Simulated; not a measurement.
Computed with an electronic-structure code, DFT PBE, scalar-relativistic, plane waves, PAW. All cells share a 420 eV cutoff and Γ-centred k meshes spaced about 0.3 Å⁻¹ or finer (0.25 for metals, 2π included). No spin polarisation.

A search for Ca₂TaO₄ relaxed 24 candidates briefly (structure types from databases with the species swapped, cells proposed by chemical analogy and random cells on Wyckoff sites, of up to 14 atoms) and refined the best few, then tested the leader with random kicks and phonons.

Energies over the elements count from the elements' standard structures at the same level (O₂ as a molecule), with no fitted energy shifts.

Question: Which structure came out lowest?

Answer: Space group Pbam (No. 55), orthorhombic, a = 5.784 Å, b = 9.813 Å, c = 3.200 Å. Ca is surrounded by 6 O at 2.33–2.46 Å, 1 O at 2.86 Å, 4 Ca at 3.20–3.23 Å, 4 Ta at 3.41–3.58 Å and 1 Ca at 3.57 Å; Ta has 2 O at 2.00 Å, 4 O at 2.15 Å, 2 Ta at 3.20 Å and 8 Ca at 3.41–3.58 Å; around O on its first site lie 1 Ta at 2.00 Å and 4 Ca at 2.37 Å; around O on its second site lie 2 Ta at 2.15 Å and 2 Ca at 2.33–2.46 Å. It came from a cell proposed by chemical analogy (Pbam). The next of the refined candidates, in Imma (No. 74), is level with it within the noise. Its energy over the elements is −2.82 eV/atom, and it has no gap on the mesh. It still has imaginary phonons, to 312i cm⁻¹, so a distorted form should lie lower (phonons of metals hang on the k mesh). With its atoms moved at random it came back.

```cif
data_structure
_symmetry_space_group_name_H-M 'Pbam'
_symmetry_Int_Tables_number 55
_cell_length_a 5.7836
_cell_length_b 9.8125
_cell_length_c 3.1998
_cell_angle_alpha 90.000
_cell_angle_beta 90.000
_cell_angle_gamma 90.000
_cell_volume 181.59
loop_
_atom_site_label
_atom_site_type_symbol
_atom_site_symmetry_multiplicity
_atom_site_Wyckoff_symbol
_atom_site_fract_x
_atom_site_fract_y
_atom_site_fract_z
_atom_site_occupancy
Ca1 Ca 4 h 0.92655 0.67664 0.50000 1
Ta1 Ta 2 a 0.50000 0.50000 0.00000 1
O1 O 4 g 0.37471 0.31016 0.00000 1
O2 O 4 h 0.26556 0.54749 0.50000 1
```

It is the lowest that this search found, not a proven ground state; larger cells weren't tried, and a mixture of other phases may lie lower. Spin–orbit coupling, which can matter for Ta, is left out. The runs of the search kept here took about 280 CPU minutes on Intel(R) Xeon(R) Processor @ 2.70GHz, a shared host. Some types were kept out of the candidates beforehand, so the set may lack a known form.
